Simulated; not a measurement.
Here are 2 structures of SiTe2, each relaxed with r2SCAN (a plane-wave code). No spin polarisation and no zero-point or thermal terms; whether a cell exists isn't addressed.

1T monolayer:
```
CELL_PARAMETERS angstrom
3.80163 0.00000 0.00000
-1.90081 3.29231 0.00000
0.00000 0.00000 29.90475
ATOMIC_POSITIONS crystal
Si 0.00000 0.00000 0.30096
Te 0.33333 0.66667 0.35445
Te 0.66667 0.33333 0.24746
```
The sheet repeats along a and b alone.

2H monolayer:
```cif
data_structure
_symmetry_space_group_name_H-M 'P 1'
_symmetry_Int_Tables_number 1
_cell_length_a 3.6308
_cell_length_b 3.6308
_cell_length_c 31.4297
_cell_angle_alpha 90.000
_cell_angle_beta 90.000
_cell_angle_gamma 120.000
_cell_volume 358.81
loop_
_atom_site_label
_atom_site_type_symbol
_atom_site_fract_x
_atom_site_fract_y
_atom_site_fract_z
_atom_site_occupancy
Si1 Si 0.33333 0.66667 0.28635 1
Te1 Te 0.66667 0.33333 0.34468 1
Te2 Te 0.66667 0.33333 0.22803 1
```
The sheet repeats along a and b alone.

Task: Which is lowest in energy with r2SCAN, and by how much?

Result: Among these cells the lowest with r2SCAN is 1T monolayer, 313 meV an atom below the next, 2H monolayer. Other structures, not computed here, could lie lower.

Task: Does the order change among the functionals that relaxed these cells?

Result: Not for the lowest cell. PBE agrees on the lowest cell. PBE: 1T monolayer 0, 2H monolayer 244 meV an atom.

Task: What gaps does r2SCAN give on these cells?

Result: 1T monolayer: none (overlap 0.47); 2H monolayer: none (overlap 2.11) (eV; d direct, i indirect).

Task: What gaps does PBE give on these cells?

Result: 1T monolayer: none (overlap 0.63); 2H monolayer: none (overlap 2.00) (eV; d direct, i indirect).

Spin-orbit coupling is left out, which matters wherever the heavy atoms make up the band edges.

Where bands overlap the cell is a metal at that level, and these k meshes limit energies, forces and stress.

Wall times with 3 atoms in the input: PBE band structure (2 runs), 6.1 to 9 s each on 2 threads; PBE relaxation (2 runs), 5 to 15 s each on one NVIDIA H100 GPU, with 2 threads; r2SCAN relaxation (2 runs), 7.3 to 14 s each on one NVIDIA H100 GPU, with 2 threads; r2SCAN single point (2 runs), 13 to 15 s each on 2 threads. They ran on 2 threads of AMD EPYC 7R13 (Zen 3), plus one NVIDIA H100 GPU for 4 of the runs. Each time covers all that its run computed. The hosts were shared, and the program was a development build.
